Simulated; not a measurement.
**An O vacancy in corundum Al2O3, 119 atoms, charge +1**

All numbers come from an electronic-structure code (PAW, plane waves, no spin–orbit coupling) at the single k point (¼, ¼, ¼) without its symmetry partners. The atoms were relaxed with PBEsol in a fixed cell; other functionals are single points on those atoms unless said otherwise. The valence top and gap of the host come from its small cell on a dense mesh, with the band extrema sought between the mesh points, lined up by the mean potential, PBEsol gap 6.03 eV, HSE06 (atoms relaxed with HSE06) gap 7.99 eV. The charge correction uses an assumed dielectric constant of 10.

Relaxed structure:

```xyz
119
Lattice="9.5479 0.0000 0.0000 -4.7739 8.2687 0.0000 0.0000 0.0000 13.0136" Properties=species:S:1:pos:R:3 pbc="T T T"
Al    2.3894    1.3816    2.4088
Al    0.0070    5.5137    2.4134
Al    7.1648    1.3812    2.4093
Al    4.7776    5.5163    2.4097
Al    0.0005    2.7608    0.2510
Al   -2.3847    6.8949    0.2520
Al    4.7759    2.7613    0.2453
Al    2.3909    6.8955    0.2469
Al    0.0047    2.7618    4.0876
Al   -2.3779    6.8988    4.0814
Al    4.7742    2.7556    4.0613
Al    2.3908    6.8949    4.0864
Al   -0.0040    2.7602    6.7425
Al   -2.3744    6.8968    6.7472
Al    4.8101    2.6749    6.6874
Al    2.3827    6.8729    6.7533
Al    0.0048    0.0168    4.5626
Al   -2.3784    4.1331    4.5790
Al    0.0070    8.2582    4.5728
Al    2.3887    4.1317    4.5822
Al    0.0033    0.0038    1.9171
Al   -2.3839    4.1400    1.9226
Al    4.7782    0.0022    1.9181
Al    2.3910    4.1382    1.9240
Al   -0.0002    0.0139    8.4355
Al    7.1484    4.1214    8.4290
Al    0.0060    8.2668    8.4397
Al    2.2980    4.1246    8.4959
Al    0.0032    0.0114   11.1013
Al   -2.3844    4.1396   11.0959
Al    4.7772    0.0066   11.0945
Al    2.3868    4.1340   11.1216
Al    2.3879    1.3717    8.9223
Al   -0.0289    5.5220    8.9263
Al    7.1575    1.3729    8.9228
Al    4.8040    5.5813    8.9861
Al    2.3817    1.3751    6.2600
Al   -0.0023    5.5066    6.2597
Al    7.1840    1.3576    6.2563
Al    4.8191    5.5722    6.1969
Al    2.3894    1.3816   12.7734
Al    0.0012    5.5172   12.7733
Al    7.1592    1.3844   12.7694
Al    4.7761    5.5171   12.7730
Al   -0.0120    2.7565   10.6100
Al   -2.3741    6.9028   10.6202
Al    4.7715    2.7563   10.6007
Al    2.3822    6.8971   10.6039
O     1.4635    0.0052    3.2487
O    -0.9244    4.1392    3.2569
O     6.2387    0.0023    3.2534
O     3.8511    4.1387    3.2583
O     3.1210    0.1183    1.0849
O     0.7334    4.2522    1.0868
O     7.8946    0.1175    1.0826
O     5.5061    4.2524    1.0854
O    -0.7279    1.2676    3.2535
O     6.4300    5.3999    3.2637
O     4.0451    1.2642    3.2541
O     1.6656    5.3995    3.2613
O     1.6662    2.8720    3.2601
O    -0.7225    7.0044    3.2552
O     6.4338    2.8757    3.2577
O     4.0489    7.0026    3.2595
O     0.9295    1.3838    1.0845
O    -1.4576    5.5171    1.0864
O     5.7036    1.3828    1.0822
O     3.3170    5.5160    1.0835
O     1.6548    0.1093    7.5913
O    -0.7395    4.2474    7.5939
O     6.4359    0.1046    7.5891
O     0.7324    1.4966    5.4230
O    -1.6650    5.6269    5.4332
O     5.5235    1.4809    5.4071
O     3.1350    5.5967    5.4572
O    -1.4601    2.7535    5.4233
O    -3.8265    6.9213    5.4118
O     3.3263    2.7620    5.4444
O     0.9377    6.8808    5.4249
O    -0.7328    1.4981   11.9277
O    -3.1200    5.6294   11.9233
O     4.0416    1.5005   11.9225
O     1.6610    5.6311   11.9250
O     7.8775    2.8742    9.7579
O    -4.0268    7.0370    9.7708
O     3.1165    2.8835    9.7381
O     0.7282    7.0025    9.7596
O     3.1203    2.6475    1.0846
O     0.7344    6.7786    1.0839
O     7.8907    2.6467    1.0851
O     5.5057    6.7793    1.0844
O     3.8507    1.3790    7.5889
O     1.4592    5.4994    7.5976
O     8.6197    1.3744    7.5866
O     6.1819    5.4852    7.5850
O     1.6566    2.6459    7.5937
O    -0.7320    6.7738    7.5961
O     6.4208    2.6346    7.5854
O     4.0470    6.7173    7.5978
O     0.7317    4.0205    5.4252
O    -1.6447    8.1584    5.4252
O     5.4912    4.0221    5.4464
O     3.1335    8.1343    5.4283
O     1.4602    2.7567   11.9286
O    -0.9246    6.8940   11.9294
O     6.2307    2.7637   11.9212
O     3.8492    6.8896   11.9187
O     3.3174    0.0040    9.7597
O     0.9081    4.1455    9.7758
O     3.3195    8.2617    9.7495
O     5.6669    4.1351    9.7256
O     0.7276    1.2765    9.7573
O    -1.6825    5.4024    9.7546
O     5.5035    1.2653    9.7577
O     3.1249    5.3879    9.7357
O    -0.7297    4.0252   11.9294
O    -3.1138    8.1605   11.9339
O     4.0463    4.0262   11.9243
O     1.6608    8.1591   11.9258
```

Chemical potentials μ are those of reference phases of the elements at zero temperature by the same functional (the usual solids, diamond for C, grey Sn, and the molecules H2, N2, O2, F2, Cl2, Br2 and S8).

| functional | E(defect) − E(host) − Σ nμ + q·E_VBM (eV) | monopole (eV) | alignment (eV) | formation energy at E_F = VBM (eV) | moment (μB) | wall time, shared host |
| --- | --- | --- | --- | --- | --- | --- |
| PBEsol | 4.04 | 0.19 | -0.11 | 4.12 | 1.0 | 5.2 s on NVIDIA GB200 (relaxation) |

(1) Estimate the formation energy and moment that HSE06 (atoms relaxed with HSE06) gives on these atoms.

HSE06 (atoms relaxed with HSE06) one-electron levels near the gap (the ten most localised at most), from the host's valence top, not corrected for the charge's images:

| level (eV) | spin | filling | atoms sharing it | element of the atom with most weight |
| --- | --- | --- | --- | --- |
| -0.30 | down | 1.00 | 55.9 | spread |
| -0.25 | up | 1.00 | 52.0 | spread |
| -0.24 | down | 1.00 | 53.0 | spread |
| -0.21 | up | 1.00 | 57.9 | spread |
| -0.21 | down | 1.00 | 58.3 | spread |
| -0.16 | up | 1.00 | 59.3 | spread |
| -0.15 | down | 1.00 | 61.1 | spread |
| -0.05 | up | 1.00 | 60.7 | spread |
| 3.07 | up | 1.00 | 9.8 | Al |
| 5.67 | down | 0.00 | 9.9 | Al |

All elements are taken at their own reference at once; growth conditions shift these energies, within the limits that competing phases set.

One k point and a cell of this size can leave errors of several tenths of an eV in such numbers.

Answers

(1) 3.07 eV at E_F = VBM (2.99 eV before the monopole term 0.19 eV and the alignment -0.11 eV), moment 1.0 μB.

The singly charged vacancy holds one unpaired electron, as expected for the F⁺ centre of corundum. Its occupied spin-up level at 3.07 eV and empty spin-down partner at 5.67 eV both lie well inside the HSE06 gap. They are best read as one s-like cavity orbital split by exchange and built largely from the empty s and p states of the surrounding Al ions, which explains the Al weight. The four Al ions around the missing oxygen move outward, because a single trapped electron only partly replaces the charge of the oxide ion that held them together.

The formation energy at the valence top falls from 4.12 eV in PBEsol to 3.07 eV in HSE06, probably in large part because the hybrid lowers the valence top, from which the removed electron's energy is counted. With only one charge state computed, the Fermi-level range in which F⁺ is stable remains open. Nor is the spacing of the two spin levels an optical absorption energy, since the F⁺ bands arise from excitation of the trapped electron into p-like states.
